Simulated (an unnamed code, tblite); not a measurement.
AsSI: GFN2-xTB, run from Python

These are simulated results from tblite 0.8.0, not measurements. The cell was built from a prototype and was relaxed with r2SCAN in plane waves (unnamed code). It may be hypothetical. It is a single sheet, repeated along a and b, with vacuum along c. All runs are without spin polarisation.

The sheet's in-plane cell has a = 3.724 Å, b = 3.724 Å (γ = 120.0°), and its outermost atoms lie 3.55 Å apart along the normal. Around As lie 3 S at 2.56 Å and 3 I at 3.05 Å; around S lie 3 As at 2.56 Å; around I lie 3 As at 3.05 Å.

tblite solves periodic systems at the zone centre alone, so the script builds a cluster of 3×3×1 conventional cells (27 atoms), which folds in a coarse mesh of k points.

The script, run.py:

```python
import json
from ase import Atoms
from ase.build import make_supercell
from ase.units import Bohr, GPa, Hartree
from tblite.interface import Calculator

atoms = Atoms(['As', 'S', 'I'],
              cell=[[3.723665, 0.0, -0.0], [-1.861833, 3.224789, -0.0], [-0.0, -0.0, 30.090093]],
              scaled_positions=[[0.333333, 0.666667, 0.307724], [0.666667, 0.333333, 0.353803], [0.666667, 0.333333, 0.235779]],
              pbc=True)
cluster = make_supercell(atoms, [[3, 0, 0], [0, 3, 0], [0, 0, 1]])
calc = Calculator('GFN2-xTB', cluster.numbers, cluster.positions / Bohr, lattice=cluster.cell[:] / Bohr, periodic=cluster.pbc)
calc.set('temperature', 0.02 / Hartree)
calc.set('max-iter', 150)
res = calc.singlepoint()
levels = res.get('orbital-energies') * Hartree
nv = round(res.get('orbital-occupations').sum() / 2)
cells = len(cluster) // len(atoms)
out = {'energy_per_cell': res.get('energy') * Hartree / cells, 'homo': levels[nv - 1], 'lumo': levels[nv],
       'stress': (-res.get('virial') * Hartree / cluster.get_volume() / GPa).tolist(), 'charges': res.get('charges')[:len(atoms)].tolist(), 'electrons': 2 * nv / cells}
json.dump(out, open('results.json', 'w'))
for key, value in out.items():
    print(key, value)
```

Command: `python run.py`.

The log:

```
------------------------------------------------------------
  cycle        total energy    energy error   density error
------------------------------------------------------------
      1     -82.93928660620  -8.2962964E+01   5.8836539E-01
      2     -78.72128777758   4.2179988E+00   5.4206400E-01
      3     -79.76108558000  -1.0397978E+00   2.7547924E-01
      4     -72.84921172037   6.9118739E+00   4.7682664E-01
      5     -84.43519819963  -1.1585986E+01   2.1112045E-01
      6     -84.90567017343  -4.7047197E-01   1.1714913E-01
      7     -85.09933356854  -1.9366340E-01   1.0764591E-01
      8     -85.33777858380  -2.3844502E-01   3.0474531E-02
      9     -85.34030451733  -2.5259335E-03   1.4268411E-02
     10     -85.34379534564  -3.4908283E-03   9.9996010E-03
     11     -85.34769202577  -3.8966801E-03   1.0391937E-03
     12     -85.34774774135  -5.5715576E-05   8.7581794E-04
     13     -85.34774846221  -7.2085906E-07   8.2842145E-04
     14     -85.34775876913  -1.0306929E-05   4.5063090E-04
     15     -85.34776021039  -1.4412587E-06   2.5598021E-04
     16     -85.34776053309  -3.2269669E-07   2.3190352E-04
     17     -85.34775959328   9.3980965E-07   2.9879588E-04
     18     -85.34776123594  -1.6426585E-06   1.7277340E-04
     19     -85.34776176789  -5.3194907E-07   8.5856195E-05
     20     -85.34776189323  -1.2533765E-07   3.6565063E-05
     21     -85.34776192499  -3.1760351E-08   5.8086135E-06
------------------------------------------------------------

energy_per_cell -258.0478773396192
homo -11.659955823528747
lumo -10.228848728638818
stress [[0.4927992097497265, -9.044053207436732e-06, 1.400746580798943e-06], [-9.044053207434764e-06, 0.4927883416466215, -7.642075713917324e-07], [1.4007465808201826e-06, -7.642075713828371e-07, -0.016574538286305025]]
charges [0.28095699777192246, -0.20569454827710087, -0.07526159309080836]
electrons 18.0
```

The cycle table is in hartree for the whole cluster, and the lines after it are in eV (the energy for one cell). The printed stress is in GPa and positive in compression, and the pressure is its mean diagonal, here averaged over the vacuum too.

GFN2-xTB gives a gap of 1.43 eV. On the same cell, plane-wave PBE (unnamed code, 12×12×1 k points and the special points) gives a gap of 0.54 eV and r2SCAN a gap of 0.72 eV; on shared hosts these took about 19 and 44 core-seconds on the 3-atom cell. Spin-orbit coupling, left out in all these runs, can cut or reorder the gap by tenths of an eV, up to about 1 eV with Pb or Bi. xTB was fitted to molecules, so gaps, charges and pressures of solids can be far off, and the gap also depends on the size of the cluster.

xTB was fitted mostly to molecules, and a small cluster samples few k points, so gaps, pressures and kinks along a curve can be far from a solid's.

Spin-orbit coupling is left out, which matters wherever the heavy atoms make up the band edges.
